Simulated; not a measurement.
## Is this AlGa₂Sb₃ structure stable?

The cell was found from a structure generator's guess, not taken from experiment.

Level of theory: DFT PBE, scalar-relativistic, plane waves, PAW. Settings of the last relaxation (6-atom cell): 420 eV, 12×12×4 k points, Gaussian smearing of 0.10 eV, no spin polarisation.

```
Al Ga Sb
1.0
     4.39740    0.00000    0.00000
    -2.19870    3.80826    0.00000
     0.00000    0.00000   10.76708
Al Ga Sb
1 2 3
Direct
  0.33333 0.66667 0.41633
  0.00000 0.00000 0.75043
  0.66667 0.33333 0.08298
  0.00000 0.00000 0.99999
  0.33333 0.66667 0.66695
  0.66667 0.33333 0.33333
```

Formation energies are uncorrected and refer to the elements' standard structures at the same level.

Question: These tests were run: energy against the elements; random kick, then relaxation without symmetry; phonons on a 2×2×1 q mesh. What do they show?

Answer:

| test | result |
| --- | --- |
| energy against the elements | −0.17 eV/atom |
| random kick, then relaxation without symmetry | returns |
| phonons on a 2×2×1 q mesh | no imaginary mode on the mesh |

It fails none of these tests. Whether a mixture of other phases lies lower isn't tested here.

Spin–orbit coupling, which can matter for Sb, is left out. The kick test ran on a coarse mesh. The run for the phonons used a 12×12×4 k mesh and Fermi–Dirac smearing of 0.15 eV.

Wall time of the runs, where recorded: PBE single point (6 atoms), 2.6 s; PBE cell relaxation (6 atoms), 32 s; PBE phonon run, 17 min. They ran on 4 threads of Arm Neoverse V2. Launch command: `dft run input.yaml --threads 4 --pin off --max-ram 8192MiB --backend cpu --events-out ev --progress --plain --runs-dir out`. This isn't a like-for-like benchmark. The hosts were shared, and the program was a development build.
